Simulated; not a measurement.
All numbers below come from DFT PBE, scalar-relativistic, plane waves, PAW, and for the lanthanide a 4f-in-core norm-conserving potential. Settings: cutoff 690 eV, Γ-centred meshes spaced at most about 0.3 Å⁻¹, and about 0.25 Å⁻¹ or finer for metals (2π included), Gaussian smearing. No spin polarisation.

Each guess is relaxed in cell and atoms at zero pressure, on a coarse mesh first where it starts far from rest and then on a converged one. The steps can't lower the symmetry of the start, but it can rise. Energies are static (0 K, no zero-point motion).

Two unrelaxed guesses for NaTbBr₄:

A.

```
Na Tb Br
1.0
     0.00000    4.42393    4.42393
     4.42393    0.00000    4.42393
     4.42393    4.42393    0.00000
Na Tb Br
1 1 4
Direct
  0.75000 0.75000 0.75000
  0.00000 0.00000 0.00000
  0.37352 0.37352 0.87944
  0.87944 0.37352 0.37352
  0.37352 0.37352 0.37352
  0.37352 0.87944 0.37352
```

B.

```
Na Tb Br
1.0
     4.87255    0.00000    0.00000
     0.00000    4.87255    0.00000
     0.00000    0.00000    7.00186
Na Tb Br
1 1 4
Direct
  0.00000 0.00000 0.00000
  0.50000 0.50000 0.50000
  0.50000 0.00000 0.76315
  0.00000 0.50000 0.23685
  0.50000 0.00000 0.23685
  0.00000 0.50000 0.76315
```

Question: Do they relax into the same structure? If not, which is lower?

Answer: No. B ends lower, by 1.47 eV/atom. A: F-43m at 28.9 Å³/atom → F-43m at 30.9 Å³/atom; B: P4/mmm at 27.7 Å³/atom → P4/mmm at 30.2 Å³/atom. Counting Br atoms around Na and Tb (those within 1.25 times the shortest such distance or 1.15 times the sum of covalent radii, 1.27 where that leaves under three; the shortest distance is added where it exceeds 1.18 times the sum of covalent radii), the end of A has Na 12 from 3.8 Å, Tb 12 from 3.8 Å and the end of B has Na 8, Tb 8. End of A. Conventional cell: a = 9.053 Å. Na is surrounded by 12 Br at 3.75 Å and 4 Tb at 3.92 Å; Tb is surrounded by 12 Br at 3.75 Å and 4 Na at 3.92 Å; around Br lie 6 Br at 3.20 Å, 3 Na at 3.75 Å and 3 Tb at 3.75 Å. End of B. Conventional cell: a = 4.981 Å, c = 7.301 Å. Around Na lie 8 Br at 3.16 Å; Tb is surrounded by 8 Br at 3.02 Å; Br has 2 Tb at 3.02 Å, 2 Na at 3.16 Å, 5 Br at 3.42–3.52 Å and 1 Br at 3.89 Å.

Cells without such a test can be saddle points. Shaken at random and relaxed again, the end of B falls into a cell with space group C2 (No. 5), 59 meV/atom lower and the lowest form computed, so it is a saddle point or a shallow minimum.

Some structure types and database cells were kept out of the candidates from the start, so a known form may be missing.

The lanthanide is trivalent by construction, without f bands, f moments or other valences.
